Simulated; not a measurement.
**VF3: two electronic states of one cell**

Aim: solve VF3 (a known cell with an atom removed, added or exchanged) from each of its saved states, at one geometry and mesh, and see which is lowest and how they differ.

Method: DFT, r2SCAN, with U_eff = 1.82 eV on V d and an intersite V, plane waves, PAW.

## (1) Geometry

Cell: a = 4.262 Å, b = 4.305 Å, c = 4.275 Å, α = 90.59°, β = 91.51°, γ = 90.98°. First neighbours, in Å: F1: 2 V at 2.12 to 2.16; F2: 2 V at 2.09 to 2.17; F3: 2 V at 2.12 to 2.19; V4: 6 F at 2.09 to 2.19.

Coordinates:

```cif
data_structure
_symmetry_space_group_name_H-M 'P 1'
_symmetry_Int_Tables_number 1
_cell_length_a 4.2620
_cell_length_b 4.3046
_cell_length_c 4.2746
_cell_angle_alpha 90.591
_cell_angle_beta 91.510
_cell_angle_gamma 90.982
_cell_volume 78.38
loop_
_atom_site_label
_atom_site_type_symbol
_atom_site_fract_x
_atom_site_fract_y
_atom_site_fract_z
_atom_site_occupancy
F1 F 0.50497 0.51692 0.99921 1
F2 F 0.99159 0.49781 0.50382 1
F3 F 0.48701 0.00637 0.49283 1
V1 V 0.48297 0.49767 0.50388 1
```

The states: A, no atom with a moment over 0.3 μB (collinear spin); B, V4 up (collinear spin). Each run reads its own saved solution as saved_state.

## (2) Run from state A

Input file input.yaml:

```yaml
crystal:
  lattice:
    - [4.261431, -0.036856, -0.056341]
    - [-0.036856, 4.304404, -0.022348]
    - [-0.056341, -0.022348, 4.274188]
  atoms:
    - { symbol: F, position: [0.504971, 0.516917, 0.999214] }
    - { symbol: F, position: [0.991593, 0.497807, 0.503815] }
    - { symbol: F, position: [0.487013, 0.006367, 0.492831] }
    - { symbol: V, position: [0.482968, 0.497673, 0.503882] }
kpoints:
  mp_grid: { grid: [4, 4, 4], shift: [0.0, 0.0, 0.0] }
magnetization:
  spin_polarized: true
scf:
  occupations: { method: tetrahedron }
  lower_state_search: "off"
  max_iter: 200
hamiltonian:
  pseudopotentials: { kind: paw }
  xc: r2scan
  hubbard:
    projectors: all-electron-ortho-atomic
    sites: [{ species: V, l: d, u_eff: 1.82 }, { species: F, l: p, u_eff: 0.0 }]
    v: [{ species: [V, F], l: [d, p], v: 0.25, r_cut: 2.513 }]
basis:
  ecutwfc: 500
  fft_grid_basis: typed
output:
  forces: true
  stress: true
  eigenvalues: true
  bader: true
  populations: true
  elf: true
  write_potential: true
  volumetric_format: npy
  dos:
    e_range: [-12, 8]
    de: 0.05
    projected: { site_lists: { F: [F], V: [V] } }
checkpoint:
  read: saved_state
```

## (4) Run from state B

input.yaml: that of step 2 with these lines changed.

```diff
@@ -9,3 +9,3 @@
     - { symbol: F, position: [0.487013, 0.006367, 0.492831] }
-    - { symbol: V, position: [0.482968, 0.497673, 0.503882] }
+    - { symbol: V, position: [0.482968, 0.497673, 0.503882], spin: 2.0 }
 kpoints:
```

(Steps that only read results are left out.)

**Question.** What will these runs give? Wanted: for each run, free energy; largest site moment; size of the net moment; gap; pressure; largest force.

The runs gave:

```csv
state,free energy (meV/atom),largest site moment (μB),size of the net moment (μB/cell),gap (eV),pressure (GPa),largest force (eV/Å),SCF cycles
A,600.3,0.00,0.00,metal,-18.8,0.35,19
B,0.0,1.68,2.00,1.71,-17.3,0.30,8
```

State B lies lowest, 600.3 meV per atom under state A. They differ in kind: A is a metal, B is gapped. At the same volume their pressures differ by 1.5 GPa, the state with the larger moments having the higher pressure, so it wants the larger volume. Every run converged, so convergence alone does not show that a state is the lowest.

Keep in mind: empty levels are not fully converged; an input typed no starting moments; the exchange-correlation potential is rough where the density is thin; the k mesh is coarse for a cell without a gap; forces and stress under tetrahedra may miss the slope of the energy.

Run times: of two timed runs behind this (inputs of 4 atoms), the shorter took 38 s of wall time and the longer 49 s, on one thread (processor not recorded). The program was a development build.
